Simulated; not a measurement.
Recipe of this trial structure of KTi₄Zn₂: species swapped into a database cell of Pr2ZnAs4 (P-4m2, No. 115), with Zn on the Pr sites, K on the Zn sites and Ti on the As sites. Lengths were set from tabulated atomic sizes, so they are only a guess.

```yaml
crystal:
  lattice:
    - [3.58098, 0.00000, 0.00000]
    - [0.00000, 3.58098, 0.00000]
    - [0.00000, 0.00000, 9.30152]
  atoms:
    - { symbol: K, position: [0.50000, 0.50000, 0.00000] }
    - { symbol: Ti, position: [0.50000, 0.00000, 0.14999] }
    - { symbol: Ti, position: [0.00000, 0.50000, 0.85001] }
    - { symbol: Ti, position: [0.50000, 0.50000, 0.50000] }
    - { symbol: Ti, position: [0.00000, 0.00000, 0.50000] }
    - { symbol: Zn, position: [0.50000, 0.00000, 0.74109] }
    - { symbol: Zn, position: [0.00000, 0.50000, 0.25891] }
```

All numbers below come from an electronic-structure code, DFT PBE, scalar-relativistic, plane waves, PAW. Cutoff 420 eV, Gaussian smearing, Γ-centred meshes. Cell and atoms relax first on a coarse mesh, the cell is then made exact in the group found at 0.06 to 0.08 Å, and last on a converged mesh; the steps can't lower the symmetry of their start. A test start found moments, so the last steps have collinear spin.

A guess keeps its type if space group and coordination stay and the shape of the cell changes little (axis ratios within about 15 %, angles within 6°); the volume may change.

Task: Will the relaxed cell still be of the starting type?

Result: It doesn't keep its type. The symmetry stays P-4m2 (No. 115). The volume per atom grows by 33.7 %, from 17.0 to 22.8 Å³. The shortest distance goes from 2.27 Å (K–Ti) to 2.74 Å (Ti–Zn and Ti–Ti). The ratio c/a of the conventional cell changes by a factor of 1.06. Counting neighbours within 15 % of an atom's shortest distance, the start has K 4, Ti 2/8, Zn 10 and the end K 12, Ti 8/12, Zn 8. In detail, at the end K has 4 Zn at 3.77 Å, 4 Ti at 3.77 Å and 4 K at 3.87 Å; Ti on a site of symmetry 2mm is surrounded by 4 Zn at 2.74 Å, 4 Ti at 2.84 Å and 2 K at 3.77 Å; around Zn lie 8 Ti at 2.74–2.84 Å and 2 K at 3.77 Å; 2 more sites not described.

```
K Ti Zn
1.0
     3.87330    0.00000    0.00000
     0.00000    3.87330    0.00000
     0.00000    0.00000   10.62653
K Ti Zn
1 4 2
Direct
  0.50000 0.50000 0.00000
  0.50000 0.00000 0.30471
  0.00000 0.50000 0.69529
  0.50000 0.50000 0.50000
  0.00000 0.00000 0.50000
  0.50000 0.00000 0.69588
  0.00000 0.50000 0.30412
```

Formation energies are uncorrected and refer to the elements' standard structures at the same level.

Task: At what energy does it end?

Result: +0.16 eV/atom. A positive value: parting into the elements would lower its energy.

The last run used collinear spin, an 8×8×4 mesh (in the run's order of axes) for its 7-atom cell and Gaussian smearing of 0.10 eV. A later test with randomly moved atoms came back to the same energy, though modes that don't fit the test's cell weren't probed. Another cell of the same search, in P4mm, lies 19 meV/atom lower, so this cell isn't the stable form at this level.

In counts of neighbours, a slash parts the counts of unlike sites.

Wall-clock times with 7 atoms in the input, where recorded: PBE single point, 18 s; PBE cell relaxation (3 runs), 64 s to 4 min each. They ran on one thread of Intel Xeon 6975P-C (Granite Rapids). Launch command: `dft run input.yaml --threads 1 --pin off --max-ram 2560MiB --backend cpu --events-out ev --progress --plain --runs-dir out`. Each time covers all that its run computed. The hosts were shared, and the program was a development build.
